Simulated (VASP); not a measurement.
# MoS₂: convergence, energy to pull the layers apart

MoS₂, P6_3/mmc (no. 194), 6 atoms in the cell. Rev-vdW-DF2; PAW potentials Mo_sv, S (PBE set). VASP 6.6.1.

Wanted: separation energy at the given spacing within 0.2 meV/Å²; stress along the normal within 0.05 GPa.

The series start from Width added to each gap for the separated layers (Å): 8; ENCUT (eV): 520; k spacing (1/Å): 0.4; PREC: Accurate; LASPH: yes; EDIFF (eV): 1e-7; ALGO: Normal. Each series keeps the choices made before it, and each single choice may use up half of a tolerance. Times cover all steps of a run.

## Width added to each gap for the separated layers (Å)

| Width added to each gap for the separated layers (Å) | Separation energy at the given spacing (meV/Å²) | Stress along the normal (GPa) |
|---|---|---|
| 3 | 20.87 | 0.523 |
| 5 | 22.79 | 0.523 |
| 8 | 23.29 | 0.523 |
| 12 | 23.46 | 0.523 |
| 16 (reference) | 23.50 | 0.523 |

## ENCUT (eV)

| ENCUT (eV) | Separation energy at the given spacing (meV/Å²) | Stress along the normal (GPa) |
|---|---|---|
| 300 | 23.42 | 0.197 |
| 350 | 23.47 | 0.143 |
| 400 | 23.47 | 0.323 |
| 450 | 23.46 | 0.502 |
| 520 | 23.46 | 0.523 |
| 600 | 23.47 | 0.536 |
| 700 | 23.46 | 0.608 |
| 800 (reference) | 23.47 | 0.604 |

## Question

The rows run from the loosest to the tightest. For each series: choose the loosest value from which every tighter one stays within half of the tolerance.

## Answer

- Width added to each gap for the separated layers (Å): 12
- ENCUT (eV): 700

## All choices together

| Input | Separation energy at the given spacing (meV/Å²) | Stress along the normal (GPa) |
|---|---|---|
| program defaults, coarse mesh (naive) | 18.88 | -1.597 |
| chosen settings | 23.46 | 0.608 |
| reference settings throughout | 23.51 | 0.604 |

The chosen settings stay within the tolerance of the reference run, but the reference itself isn't shown to be converged in: k spacing (1/Å), EDIFF (eV).

## The input

INCAR:
```
SYSTEM = MoS2
PREC = Accurate
ENCUT = 700
EDIFF = 1E-7
ISMEAR = 0
SIGMA = 0.02
LREAL = .False.
LASPH = .True.
GGA_COMPAT = .False.
ALGO = Normal
NELM = 150
ISIF = 2
LWAVE = .False.
LCHARG = .False.
GGA = MK
PARAM1 = 0.1234568
PARAM2 = 0.7114
ZAB_VDW = -1.8867
LUSE_VDW = .True.
AGGAC = 0.0
KPAR = 4
```

KPOINTS.step1:
```
Automatic mesh
0
Gamma
  6 6 2
  0 0 0
```

KPOINTS.step2:
```
Automatic mesh
0
Gamma
  6 6 1
  0 0 0
```

POSCAR.step1:
```
MoS2
1.0
    3.1690000000      0.0000000000      0.0000000000
   -1.5845000000      2.7444345046      0.0000000000
    0.0000000000      0.0000000000     12.3240000000
Mo S
2 4
Direct
    0.6666666670      0.3333333330      0.7500000000
    0.3333333330      0.6666666670      0.2500000000
    0.6666666670      0.3333333330      0.3770000000
    0.3333333330      0.6666666670      0.8770000000
    0.6666666670      0.3333333330      0.1230000000
    0.3333333330      0.6666666670      0.6230000000
```

POSCAR.step2:
```
MoS2
1.0
    3.1690000000      0.0000000000      0.0000000000
   -1.5845000000      2.7444345046      0.0000000000
    0.0000000000      0.0000000000     36.3240000000
Mo S
2 4
Direct
    0.6666666670      0.3333333330      0.5848199540
    0.3333333330      0.6666666670      0.0848199540
    0.6666666670      0.3333333330      0.1279084900
    0.3333333330      0.6666666670      0.6279084900
    0.6666666670      0.3333333330      0.0417314170
    0.3333333330      0.6666666670      0.5417314170
```

Commands (each step's output is kept before the next begins):
```
cat potpaw_PBE.64/Mo_sv/POTCAR potpaw_PBE.64/S/POTCAR > POTCAR
cp KPOINTS.step1 KPOINTS
cp POSCAR.step1 POSCAR
mpirun -np 4 vasp_std > vasp.out
rm WAVECAR CHG
cp KPOINTS.step2 KPOINTS
cp POSCAR.step2 POSCAR
mpirun -np 4 vasp_std > vasp.out
```

The chosen input took VASP 6.6.1 1240 s on 4 cores (Intel Xeon Platinum 8259CL @ 2.50GHz (Skylake/Cascade Lake)), a shared host.

## An input that fails: ENCUT 150

It runs to its end, but against the unchanged starting input it is off by 7.67 meV/Å² in the separation energy at the given spacing, 164.090 GPa in the stress along the normal.

Changes against the starting input:
```
(all steps)
- ENCUT = 520
+ ENCUT = 150
```
